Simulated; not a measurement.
An input:

```yaml
crystal:
  lattice:
    - [-1.8330201799, 1.8330201799, 1.8330201799]
    - [1.8330201799, -1.8330201799, 1.8330201799]
    - [1.8330201799, 1.8330201799, -1.8330201799]
  atoms:
    - { symbol: Mg, position: [0.0, 0.0, 0.0] }
hamiltonian:
  xc: rpbe
  pseudopotentials:
    kind: paw
    paw:
      Mg: "pseudopotentials/Mg.paw"
basis:
  ecutwfc: 420
  fft_grid_basis: typed
kpoints:
  mp_grid: { grid: [14, 14, 14], shift: [0, 0, 0] }
magnetization:
  spin_polarized: false
scf:
  occupations: { method: fermi_dirac, width: 0.1 }
  lower_state_search: "off"
output:
  stress: true
```

Terminal output

```
Engine: dft, aarch64-unknown-linux-gnu
Pseudopotentials: kind: paw
Pseudopotential: Mg, paw, valence charge 10, recommended cutoff 420 eV (normal) 
Functional definition: RPBE
  parameter kappa = 0.804
  parameter beta = 0.06672455060314922
  exchange = rpbe_x(kappa = kappa, mu = beta*pi^2/3)
  correlation = pbe_c(beta = beta)
Crystal: 1 atoms, lattice volume = 24.636 Å³
Basis set: ecut = 420 eV, 459 PW (Γ)
Bands: 9, of which v1, the nominal top of the filled ones, is band 5 counted from 1 (4 counted from 0)
Symmetry: 48 space group operations
Space group: Im-3m (ITA 229), of the structure as read, at distance tolerance 2.9e-5 Å
k-points: 104 of 2744
Non-local potential: Mg, projectors of the file, l = 0: 3, l = 1: 2, l = 2: 1
PAW form: soft (Blöchl's): semilocal exchange-correlation on the pseudo side does not see the compensation charge
PAW frozen core: Mg, regenerated for the run's functional, and the local potential with it (the file was generated under x = pbe(κ = 0.804, μ = 0.2195149727645171), c = pbe(β = 0.06672455060314922))
PAW one-centre angular grid: Mg, 110 points (default); XC on 64 Gauss nodes
Initial density: superposition of atomic densities (neutral atoms: chi_scale 0, normalization atom), corrected by the library's trained network
Initial wavefunctions: pseudopotential atomic-orbital guess
Functional: x = rpbe, c = pbe(β = 0.06672455060314922)
SCF iter   1: F=—  HF=-1926.597387 eV  |F-HF|=—  |Δ(HF+E_count)|=         —  Δρ=2.48e-3  dr2=5.46e-4  ethr=1.77e-3  ⟨swp⟩=5.5  Hψ=6513  notcnv=0
SCF iter   2: F=—  HF=-1926.597149 eV  |F-HF|=—  |Δ(HF+E_count)|=   2.38e-4  Δρ=6.79e-4  dr2=7.14e-5  ethr=5.46e-6  ⟨swp⟩=2.0  Hψ=2279  notcnv=0
SCF iter   3: F=—  HF=-1926.597185 eV  |F-HF|=—  |Δ(HF+E_count)|=   3.59e-5  Δρ=1.82e-4  dr2=6.80e-6  ethr=7.14e-7  ⟨swp⟩=2.0  Hψ=1456  notcnv=0
iter 4 did not close the SCF: its close was put off for the readings that it lacked (scf_convergence_deferred on its scf_iter line)
SCF iter   4: F=-1926.597191 eV  HF=-1926.597191 eV  |F-HF|=2.18e-8  |Δ(HF+E_count)|=   6.09e-6  Δρ=1.25e-5  dr2=8.25e-9  ethr=6.80e-8  ⟨swp⟩=2.9  Hψ=1458  notcnv=0
iter 5 did not close the SCF: its close was put off for the readings that it lacked (scf_convergence_deferred on its scf_iter line)
SCF iter   5: F=-1926.597191 eV  HF=-1926.597191 eV  |F-HF|=1.09e-10  |Δ(HF+E_count)|=   1.06e-8  Δρ=6.80e-7  dr2=5.41e-11  ethr=8.25e-11  ⟨swp⟩=2.0  Hψ=1478  notcnv=0
SCF iter   6: F=-1926.597191 eV  HF=-1926.597191 eV  |F-HF|=6.82e-13  |Δ(HF+E_count)|=  1.21e-10  Δρ=8.14e-8  dr2=4.53e-13  ethr=1.00e-12  ⟨swp⟩=1.0  Hψ=2703  notcnv=0
SCF 1 converged in 6 iterations: F = -1926.597191 eV  dr2 = 4.53e-13
SCF converged after 6 iterations
Free energy (F): -1926.597191 eV
Harris-Foulkes:  -1926.597191 eV  (|F-HF|=6.82e-13)
Internal energy: -1926.583158 eV  (E = F + TS)
E sigma→0 (E₀):  -1926.590175 eV
Entropy (-TS):   -0.014032 eV (-14.032 meV/atom)
Fermi energy:    5.241330 eV
--- Per-component energies (eV) ---
  E_band       = -363.082848
  E_kinetic    = 74.201516
  E_local      = -1647.582060  (includes V_loc(G=0)·N_el)
  E_nonlocal   = 95.627523
  E_hartree    = 589.333112
  E_xc         = -28.186893
  E_vxc        = -36.195629  (∫ρ·V_xc dr)
  E_paw        = -295.233207  (= ΣΔE_a)
  E_vpaw       = -27.800388  (= ΣTr[D̂ρ^β])
  E_aug_tail   = -0.000005  (compensation charges beyond the density's cutoff)
  E_ewald      = -714.717602
  E_core_change = -0.025542  (= ΣΔE_core)
  E_smearing   = -0.014032  (= −TS)
  E_closure    = -0.000000  (closes the sum)
  Σ components = -1926.597191   (vs F -1926.597191, Δ=0.00e0)
--- Stress (GPa, compression-positive) ---
       -1.193539       0.000000       0.000000
       -0.000000      -1.193539      -0.000000
       -0.000000       0.000000      -1.193539
  P = ⅓ Tr σ = -1.1935 GPa (-11.935 kbar)
```

Time and hardware: the RPBE equation of state behind this took 0.81 s (wall time) on 2 threads of Arm Neoverse V1. The host was shared, and the program was a development build.
